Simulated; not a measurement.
Polymorphs of Ni2TeO2

Level of theory: DFT PBE, scalar-relativistic, plane waves, PAW. All cells share a 420 eV cutoff and Γ-centred k meshes spaced at most about 0.3 Å⁻¹ (about 0.25 or finer for metals, 2π included). Spin is collinear in cells that carry moments; the others ran without spin or lost their moments.

Formation energies are uncorrected and refer to the elements' standard structures at the same level (O₂ as a molecule).

These are static total energies at zero pressure. Larger cells and other orderings weren't all tried, so the list isn't exhaustive. No dispersion correction is applied, so the spacing and binding between layers, chains or molecules are poorly described (P3m1), and this can change margins and order among such cells. Spin–orbit coupling, which can matter for Te, is left out. A magnetic state wasn't ruled out in cells without spin, among them Immm. No Hubbard U is applied to the 3d shell of Ni. The reference form of Te is held partly by dispersion forces, which this level lacks. Another magnetic order may lie lower.

Invented guesses were relaxed alike, and ends that match in structure, energy and magnetic state were merged. ΔE counts from the first row. Coordination counts O or Te atoms around Ni (for each partner element, those within 1.25 times its shortest distance or 1.15 times the sum of covalent radii, where it is the nearest in units of that sum or under 1.3; a plus sign parts groups by distance over the sum of covalent radii; a slash parts the counts of unlike sites). The ends were matched against large subsets of the Crystallography Open Database and the Materials Project, so a missing match doesn't prove that a structure is unreported.

```
#                                              reached from  type and space group  atoms  Å³/atom  coordination  ΔE (meV/atom)  gap on mesh (eV)                                             moments  in databases
1  a cell proposed by chemical analogy, changed on relaxing         Immm (No. 71)      5     13.8        Ni 4+2              0              0.00                                                none      no match
2                                    GdSi2Au2 type (I4/mmm)      I4/mmm (No. 139)      5     16.8          Ni 5             50              0.00                                    parallel, 0.4 μB      no match
3                       a cell proposed by chemical analogy        P3m1 (No. 156)      5     13.0      Ni 3+3/6            171              0.00  parallel, 0.6 μB, with smaller opposite ones on Ni      no match
```

The lowest: Space group Immm (No. 71), orthorhombic, a = 3.486 Å, b = 3.573 Å, c = 11.104 Å. Around Ni lie 2 O at 1.84 Å, 2 O at 2.17 Å and 2 Te at 2.59 Å; Te has 4 Ni at 2.59 Å; O is surrounded by 2 Ni at 1.84 Å and 2 Ni at 2.17 Å. Its energy over the elements is −0.48 eV/atom. It lies below the elements, which doesn't yet make it stable against other compounds or structures. An observed structure of this formula, if there is one, may be missing.

```
Ni Te O
1.0
    -1.74277    1.78670    5.55187
     1.74277   -1.78670    5.55187
     1.74277    1.78670   -5.55187
Ni Te O
2 1 2
Direct
  0.82720 0.32720 0.50000
  0.17280 0.67280 0.50000
  0.00000 0.00000 0.00000
  0.28932 0.28932 0.00000
  0.71068 0.71068 0.00000
```

The second: Space group I4/mmm (No. 139), tetragonal, a = 3.695 Å, c = 12.274 Å. Around Ni lie 4 O at 1.92 Å and 1 Te at 2.54 Å; around Te lie 2 Ni at 2.54 Å; O is surrounded by 4 Ni at 1.92 Å. Counting O or Te atoms around Ni, the first has Ni 4+2 and the second has Ni 5. Cells relaxed within their symmetry can be saddle points.

```
Ni Te O
1.0
    -1.84761    1.84761    6.13682
     1.84761   -1.84761    6.13682
     1.84761    1.84761   -6.13682
Ni Te O
2 1 2
Direct
  0.20725 0.20725 0.00000
  0.79275 0.79275 0.00000
  0.00000 0.00000 0.00000
  0.75000 0.25000 0.50000
  0.25000 0.75000 0.50000
```

Some candidate types were left out of the draw beforehand, so a known form may be missing.
